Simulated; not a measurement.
```
CELL_PARAMETERS angstrom
0.00000 2.74284 2.74284
2.74284 0.00000 2.74284
2.74284 2.74284 0.00000
ATOMIC_POSITIONS crystal
Al 0.00000 0.00000 0.00000
As 0.25000 0.25000 0.25000
```

PBE orbitals, JTH PAW set, wave cutoff 700 eV, 4×4×4 mesh, Wigner-Seitz cut of the exact exchange. The files were made with PBE, which bears on the Hartree-Fock expression through the cores.

The cell is then scaled evenly to 1.128 times this volume.

Energy change of the cell: PBE -0.194 eV (mean pressure +5.9 GPa).

What change follows for the Hartree-Fock expression on the same orbitals?

The Hartree-Fock expression on the same orbitals: -0.220 eV (mean pressure +6.7 GPa).

The cell is a model at fixed atoms and needn't be the relaxed known crystal. Spin-orbit coupling is left out. The mesh is coarse, so these steps aren't converged.
